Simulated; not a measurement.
# AlP: the cost of one run

Computed with an electronic-structure code (DFT PBEsol, scalar-relativistic, plane waves, PAW, unless a step's input says otherwise).

17 further runs of the same task are left out: 17 set aside as unsound or not needed.

## Step 1: Starting point

Symmetry: P6_3mc, No. 186, hexagonal system. The conventional cell has a = 3.862 Å, b = 3.862 Å, c = 6.339 Å, α = 90.00°, β = 90.00°, γ = 120.00°. Al (site symmetry 3m) is surrounded by 4 P at 2.37 to 2.38 Å. P (site symmetry 3m) has 4 Al at 2.37 to 2.38 Å as nearest neighbours.

As a file:

```
CELL_PARAMETERS angstrom
3.86168 0.00000 0.00000
-1.93084 3.34432 0.00000
0.00000 0.00000 6.33918
ATOMIC_POSITIONS crystal
Al 0.33333 0.66667 0.00008
Al 0.66667 0.33333 0.50008
P 0.33333 0.66667 0.37492
P 0.66667 0.33333 0.87492
```

It goes back to an entry of the Materials Project, which need not be the stable form.

This cell was relaxed beforehand with the same method: volume 20.47 Å³/atom, gap on the mesh 1.87 eV.

## Step 2: Plan of the line

The energy is mapped over volume and the cell's shape.

First coordinate, volume per atom: 7 values from 18.01 to 22.92 Å³. Second coordinate, c/a of the conventional cell: 7 values from 1.515 to 1.779.

Relaxed at each point: the atoms inside the fixed cell. Energies count from the relaxed crystal. Points are written as (first, second).

## Step 3: Grid point (22.92 Å³, 1.515)

input.yaml

```yaml
crystal:
  lattice:
    - [4.1189498596, 0.0, 0.0]
    - [-2.0594749298, 3.5671152153, 0.0]
    - [0.0, 0.0, 6.2406209323]
  atoms:
    - { symbol: Al, position: [0.3333333333, 0.6666666667, 7.94283e-05] }
    - { symbol: Al, position: [0.6666666667, 0.3333333333, 0.5000794283] }
    - { symbol: P, position: [0.3333333333, 0.6666666667, 0.3749205717] }
    - { symbol: P, position: [0.6666666667, 0.3333333333, 0.8749205717] }
basis:
  ecutwfc: 420
kpoints:
  mp_grid: { grid: [9, 9, 6] }
hamiltonian:
  xc: pbesol
  pseudopotentials: { kind: paw, paw: { folder: soft_1 } }
scf:
  occupations: { method: gaussian, width: 0.05 }
output:
  forces: true
  stress: true
  eigenvalues: true
relax:
  adjacent_minimum: "off"
  f_tol: 0.01
  max_steps: 30
```

Command:

```bash
$ dft run input.yaml --threads 1 --pin off --max-ram 2048MiB --backend cpu --events-out ev --progress --plain --runs-dir out
```

Q: Estimate wall time and peak memory on 1 thread of AMD EPYC 9R45 (Zen 5), shared host.

About 7.1 s, with a peak of 0.44 GiB.
